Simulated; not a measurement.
This guess for CaSi2N2 is about to be relaxed.

```cif
data_structure
_symmetry_space_group_name_H-M 'I4/mmm'
_symmetry_Int_Tables_number 139
_cell_length_a 3.4412
_cell_length_b 3.4412
_cell_length_c 10.8010
_cell_angle_alpha 90.000
_cell_angle_beta 90.000
_cell_angle_gamma 90.000
_cell_volume 127.90
loop_
_atom_site_label
_atom_site_type_symbol
_atom_site_symmetry_multiplicity
_atom_site_Wyckoff_symbol
_atom_site_fract_x
_atom_site_fract_y
_atom_site_fract_z
_atom_site_occupancy
Ca1 Ca 2 a 0.00000 0.00000 0.00000 1
Si1 Si 4 c 0.00000 0.50000 0.00000 1
N1 N 4 e 0.00000 0.00000 0.35300 1
```

Method: DFT PBE, scalar-relativistic, plane waves, PAW. Cutoff 420 eV, Gaussian smearing, Γ-centred meshes. Cell and atoms relax first on a coarse mesh and then on a finer one. In between, the cell is made exact in the group found at 0.06 Å. In metals the finer mesh still leaves noise of several meV/atom or more. The steps can't lower the symmetry of their start. No spin polarisation in the relaxation; trial moments died out in a coarse test.

A guess keeps its type if space group and coordination stay and the shape of the cell changes little (axis ratios within about 15 %, angles within 6°); the volume may change.

Question: Does it keep its structure type, or change into something else?

Answer: It doesn't keep its type. The symmetry stays I4/mmm (No. 139). The volume per atom grows by 78.0 %, from 12.8 to 22.8 Å³. The shortest distance goes from 1.72 Å (Ca–Si) to 1.12 Å (N–N). The end holds N–N pairs as short as in free N₂ molecules (shortest 1.12 Å). The ratio c/a of the conventional cell changes by a factor of 0.28. Counting neighbours within 15 % of an atom's shortest distance, the start has Ca 4, N 4, Si 2 and the end Ca 2, N 1, Si 4. In detail, at the end around Ca lie 2 N at 2.24 Å and 4 Si at 3.19 Å; around Si lie 2 Si at 2.79 Å, 2 Ca at 3.19 Å and 4 N at 3.24 Å; around N lie 1 N at 1.12 Å, 1 Ca at 2.24 Å and 4 Si at 3.24 Å.

Space group I4/mmm (No. 139). a = 6.382 Å, b = 6.382 Å, c = 5.589 Å, α = 90.00°, β = 90.00°, γ = 90.00°
| atom | site | symmetry | x | y | z |
| --- | --- | --- | --- | --- | --- |
| Ca | 2a | 4/mmm | 0.0000 | 0.0000 | 0.0000 |
| Si | 4c | mmm. | 0.0000 | 0.5000 | 0.0000 |
| N | 4e | 4mm | 0.0000 | 0.0000 | 0.4001 |

The last run used a 10×10×10 mesh for its 5-atom cell and Gaussian smearing of 0.10 eV. Symmetry constrained the relaxation, so the result can be a saddle point. Another cell of CaSi2N2 relaxed alike, in Cmmm, lies 0.85 eV/atom lower, so this cell isn't the stable form at this level.

Wall times with 5 atoms in the input, where recorded: PBE single point (3 runs), 11 to 49 s each; PBE cell relaxation (3 runs), 2.2 to 6.9 min each. They ran on one thread of Intel Xeon at 2.5 GHz (Skylake/Cascade Lake). Launch command: `dft run input.yaml --threads 1 --pin off --max-ram 2560MiB --backend cpu --events-out ev --progress --plain --runs-dir out`. Each time covers all that its run computed. The hosts were shared, and the program was a development build.
